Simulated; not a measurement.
# Notes on KIF₄

```
I K F
1.0
     0.00000    6.25042    0.00000
     6.25042    0.00000    0.00000
     3.12521    3.12521   -5.66179
I K F
2 2 8
Direct
  0.50000 0.00000 0.00000
  0.00000 0.50000 0.00000
  0.75000 0.75000 0.50000
  0.25000 0.25000 0.50000
  0.53397 0.03397 0.24222
  0.03397 0.22381 0.24222
  0.22381 0.72381 0.24222
  0.72381 0.53397 0.24222
  0.96603 0.77619 0.75778
  0.46603 0.96603 0.75778
  0.27619 0.46603 0.75778
  0.77619 0.27619 0.75778
```

Single point with r2SCAN, no spin polarisation. Cutoff 500 eV, PAW datasets, 5×5×5 Γ-centred k mesh, methfessel-paxton filling (width 0.0129 eV).

**Charges.** Bader charges in e: K +0.92, I +2.04, F -0.74. In the mean I gives up most and F takes most.
**Formation energy.** -1.97 eV an atom against the elements' usual phases (free molecules for gases, crystals otherwise, with no correction for O₂ or N₂), so it is bound against them; other compounds may still compete. Relaxing would lower it.
**Electronic structure.** The gap is 3.81 eV, indirect (the least direct gap found is 3.83 eV).
**Forces.** The largest is on F6 (and as large on other atoms): 2.30 eV/Å, components (-1.07, 1.07, -1.73). It makes 176° with the line to a nearest neighbour, I2 at 1.94 Å, pointing away from it.

Origin: a known structure type with other elements, at an estimated volume, so it need not be a known compound. Caveats: no spin-orbit coupling, which can shift this gap by tenths of an eV; atoms or cell far from equilibrium.

The run behind this (12 atoms in its input) needed 97 s of wall time on one thread (processor not recorded). Command: `dft run input.yaml --threads 1 --pin off --max-ram 2560MiB --backend cpu --events-out ev --progress --plain --runs-dir out`. The program was a development build.
